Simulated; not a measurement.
All numbers below come from DFT PBE, scalar-relativistic, plane waves, PAW. Settings: cutoff 420 eV, Γ-centred meshes spaced at most about 0.3 Å⁻¹, and about 0.25 Å⁻¹ or finer for metals (2π included), Gaussian smearing. No spin polarisation.

These are static total energies at zero pressure.

Two relaxed structures of Si₅Mo₂:

A. Space group P-3m1 (No. 164), trigonal, a = 5.049 Å, c = 4.635 Å. Around Si on a site of symmetry 2/m lie 6 Si at 2.52 Å, 2 Mo at 2.60 Å and 2 Mo at 2.87 Å; Si on a site of symmetry -3m has 2 Si at 2.32 Å and 6 Si at 2.52 Å; around Si on a second site of symmetry -3m lie 2 Si at 2.32 Å and 6 Mo at 2.92 Å; Mo is surrounded by 3 Si at 2.60 Å, 6 Si at 2.87–2.92 Å and 3 Mo at 2.93 Å.

B. Space group P1 (No. 1), triclinic, a = 4.582 Å, b = 4.645 Å, c = 5.894 Å, α = 72.1°, β = 70.7°, γ = 70.7°. Si on its first site is surrounded by 2 Mo at 2.39–2.43 Å, 3 Si at 2.45–2.47 Å, 1 Si at 2.69 Å, 1 Mo at 2.88 Å and 2 Si at 2.90–3.04 Å; Si on its second site is surrounded by 4 Si at 2.47–2.55 Å, 2 Mo at 2.49–2.53 Å, 1 Mo at 2.78 Å and 1 Si at 2.90 Å; around Si on its third site lie 3 Si at 2.44–2.60 Å, 4 Mo at 2.55–2.69 Å and 1 Si at 2.75 Å; Si on its fourth site is surrounded by 3 Si at 2.55–2.75 Å and 4 Mo at 2.56–2.68 Å; Mo on its first site has 8 Si at 2.39–2.67 Å; 2 more sites not described.

Question: Which is lower in energy, and by how much?

Answer: B is lower, by 0.41 eV/atom. A has space group P-3m1 (No. 164), 14.6 Å³/atom and no gap on its mesh; B has space group P1 (No. 1), 15.6 Å³/atom and no gap. Counting Si atoms around Mo (those within 1.25 times the shortest such distance or 1.15 times the sum of covalent radii, 1.27 where that leaves under three; a plus sign parts nearer from farther groups; a slash parts the counts of unlike sites), A has Mo 3+6 and B has Mo 8/9. A and B both hold Si–Si bonds in all directions. The lower one is the more open, so pressure narrows the difference. Origin: A, invented; B, invented, then shaken at random and relaxed again.

Cells relaxed within their symmetry can be saddle points.
